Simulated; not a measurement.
Method: DFT PBE, scalar-relativistic, plane waves, PAW. All cells share a 420 eV cutoff and Γ-centred k meshes spaced at most about 0.3 Å⁻¹ (about 0.25 or finer for metals, 2π included). No spin polarisation.

All energies are static (0 K, no zero-point motion).

Two relaxed structures of Sc2Si2Se:

A.

```cif
data_structure
_symmetry_space_group_name_H-M 'P-3m1'
_symmetry_Int_Tables_number 164
_cell_length_a 3.7405
_cell_length_b 3.7405
_cell_length_c 7.9107
_cell_angle_alpha 90.000
_cell_angle_beta 90.000
_cell_angle_gamma 120.000
_cell_volume 95.85
loop_
_atom_site_label
_atom_site_type_symbol
_atom_site_symmetry_multiplicity
_atom_site_Wyckoff_symbol
_atom_site_fract_x
_atom_site_fract_y
_atom_site_fract_z
_atom_site_occupancy
Sc1 Sc 2 d 0.66667 0.33333 0.79380 1
Si1 Si 2 d 0.66667 0.33333 0.43357 1
Se1 Se 1 a 0.00000 0.00000 0.00000 1
```

B.

```cif
data_structure
_symmetry_space_group_name_H-M 'I4/mmm'
_symmetry_Int_Tables_number 139
_cell_length_a 3.5429
_cell_length_b 3.5429
_cell_length_c 14.8429
_cell_angle_alpha 90.000
_cell_angle_beta 90.000
_cell_angle_gamma 90.000
_cell_volume 186.31
loop_
_atom_site_label
_atom_site_type_symbol
_atom_site_symmetry_multiplicity
_atom_site_Wyckoff_symbol
_atom_site_fract_x
_atom_site_fract_y
_atom_site_fract_z
_atom_site_occupancy
Sc1 Sc 4 e 0.00000 0.00000 0.39320 1
Si1 Si 4 d 0.00000 0.50000 0.25000 1
Se1 Se 2 a 0.00000 0.00000 0.00000 1
```

Question: Which form is favoured at zero pressure, and by what margin per atom?

Answer: A is lower, by 130 meV/atom. A has space group P-3m1 (No. 164), 19.2 Å³/atom and no gap on its mesh; B has space group I4/mmm (No. 139), 18.6 Å³/atom and no gap. Counting Se or Si atoms around Sc (for each partner element, those within 1.25 times its shortest distance or 1.15 times the sum of covalent radii, where it is the nearest in units of that sum or under 1.3), A has Sc 7 and B has Sc 8. A and B both hold Si–Si nets. In A, Sc has 3 Se at 2.71 Å and 4 Si at 2.81–2.85 Å; Si has 3 Si at 2.40 Å and 4 Sc at 2.81–2.85 Å; Se has 6 Sc at 2.71 Å. In B, Sc has 4 Si at 2.77 Å, 4 Se at 2.96 Å, 1 Sc at 3.17 Å and 4 Sc at 3.54 Å; Si has 4 Si at 2.51 Å and 4 Sc at 2.77 Å; Se has 8 Sc at 2.96 Å. Both come from invented guesses. Shaken at random and relaxed again, A came back. Checks on A: no imaginary mode on a 2×2×1 q mesh.

Cells without such a test can be saddle points.
